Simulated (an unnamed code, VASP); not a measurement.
Fe in VASP and in the unnamed code

The input INCAR:

```
SYSTEM = Fe
PREC     = Accurate       ! precision mode
ENCUT    = 520            ! plane-wave cutoff, eV
EDIFF    = 1E-6           ! SCF threshold, eV
ISMEAR   = -1             ! smearing method
SIGMA    = 0.1            ! smearing width, eV
LREAL    = .False.        ! projectors in reciprocal space
LASPH    = .True.         ! aspherical terms in the spheres
NELM     = 60             ! most SCF steps
ALGO     = Normal         ! electronic algorithm
ISIF     = 2              ! what is computed and relaxed
LWAVE    = .False.        ! write WAVECAR
LCHARG   = .False.        ! write CHGCAR
GGA      = B5             ! functional
ALDAX    = 1.0          
AGGAX    = 1.0          
AGGAC    = 1.0          
ALDAC    = 0.0          
NBANDS   = 10             ! bands
```

KPOINTS

```
Automatic mesh
0
Gamma
  17 17 17
  0 0 0
```

File POSCAR:

```
Fe
1.0
    0.0000000000      1.7248480289      1.7248480289
    1.7248480289      0.0000000000      1.7248480289
    1.7248480289      1.7248480289      0.0000000000
Fe
1
Direct
    0.0000000000      0.0000000000      0.0000000000
```

Input for the unnamed code:

```yaml
crystal:
  lattice:
    - [0.0, 1.7248480289, 1.7248480289]
    - [1.7248480289, 0.0, 1.7248480289]
    - [1.7248480289, 1.7248480289, 0.0]
  atoms:
    - { symbol: Fe, position: [0.0, 0.0, 0.0] }
hamiltonian:
  xc: blyp
  pseudopotentials:
    kind: paw
    paw:
      Fe: "pseudopotentials/Fe.paw"
basis:
  ecutwfc: 420
  fft_grid_basis: typed
kpoints:
  mp_grid: { grid: [17, 17, 17], shift: [0, 0, 0] }
magnetization:
  spin_polarized: false
scf:
  occupations: { method: fermi_dirac, width: 0.1 }
  lower_state_search: "off"
output:
  stress: true
```

Alike in both runs: task single point; functional BLYP; k mesh 17 × 17 × 17; occupations fermi-dirac, width 0.1 eV; no spin polarisation.

|  | VASP | unnamed code |
| --- | --- | --- |
| version | VASP 6.6.1 | unnamed code |
| potentials or method | VASP PAW PBE potentials, release 64 (Fe) | plane waves (420 eV) with PAW, scalar-relativistic |
| plane-wave cutoff (eV) | 520 | 420 |
| valence electrons in the cell | 8 | 16 |

|  | VASP | unnamed code | unnamed code less VASP |
| --- | --- | --- | --- |
| pressure (GPa) | 11.4 | 11.4 | -0.04 |

The functional is the same, so the differences come from potentials, cutoffs and numerics. The two sets of potentials don't hold the same shells in valence.

Caveats: the PAW data sets were made with another functional, which shifts forces and pressure a little (VASP); the run has no spin polarisation. Spin polarisation is off, so any magnetic state and its effect on volume and gap are missing.
